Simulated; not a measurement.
Method: DFT PBE, scalar-relativistic, plane waves, PAW. All cells share a 420 eV cutoff and Γ-centred k meshes spaced about 0.3 Å⁻¹ or finer (0.25 for metals, 2π included). No spin polarisation in the final relaxations.

Temperature and zero-point effects are left out. All come from trial cells, and lower structures may exist.

Question: Which of these relaxed structures of Si₅P₃ is the lowest in energy?
A. Space group Pm-3m (No. 221), cubic, a = 4.997 Å. Si on a site of symmetry 4/mmm has 2 Si at 2.50 Å and 4 P at 2.50 Å; Si on a site of symmetry m-3m has 6 Si at 2.50 Å; around Si on a second site of symmetry m-3m lie 6 P at 2.50 Å; P has 6 Si at 2.50 Å.
B. Space group P-3m1 (No. 164), trigonal, a = 3.622 Å, c = 31.757 Å. Si on its first site is surrounded by 3 P at 2.31 Å and 1 Si at 2.34 Å; Si on its second site has 3 P at 2.31 Å and 1 Si at 2.35 Å; Si on its third site is surrounded by 4 Si at 2.28–2.35 Å; P on its first site has 3 Si at 2.31 Å; 4 more sites not described.
C. Space group P-43m (No. 215), cubic, a = 5.356 Å. Si on a site of symmetry -43m is surrounded by 4 Si at 2.35 Å; around Si on a site of symmetry 3m lie 3 P at 2.31 Å and 1 Si at 2.35 Å; P is surrounded by 4 Si at 2.31 Å.

Answer: B. It has space group P-3m1 (No. 164); the next, A, with space group Pm-3m (No. 221), lies 200 meV/atom higher. Counting P atoms around Si (those within 1.25 times the shortest such distance or 1.15 times the sum of covalent radii, 1.27 where that leaves under three; the shortest distance is added where it exceeds 1.18 times the sum of covalent radii; a slash parts the counts of unlike sites), the lowest has Si 3/4 from 3.9 Å/3+3 from 3.9 Å and the next has Si 4/6/12 from 3.5 Å. The lowest holds Si–Si nets (shortest 2.28 Å); the next holds Si–Si bonds in all directions (shortest 2.50 Å).

Weakly bound directions are ill-defined at this level, which has no dispersion term (P-3m1), and this can change margins and order among such cells. In Pm-3m, P-43m an odd number of electrons in the primitive cell allows no gap without spin; a larger cell or a magnetic state could open one. A magnetic state wasn't ruled out in cells without spin, among them Pm-3m, P-43m. With atoms moved at random, P-3m1 came back. Without a clear test, and held by symmetry: Pm-3m and P-43m. Some candidate types were left out of the draw beforehand, so a known form may be missing.

Run times: 6 of the runs behind this (PBE cell relaxation; inputs of 8 to 16 atoms) took 15 s to 6.4 min of wall time each (median 48 s), on one thread of Intel Xeon at 2.5 GHz (Skylake/Cascade Lake). Launch command: `dft run input.yaml --threads 1 --pin off --max-ram 2560MiB --backend cpu --events-out ev --progress --plain --runs-dir out`. The hosts were shared, so the times are rough. The program was a development build.
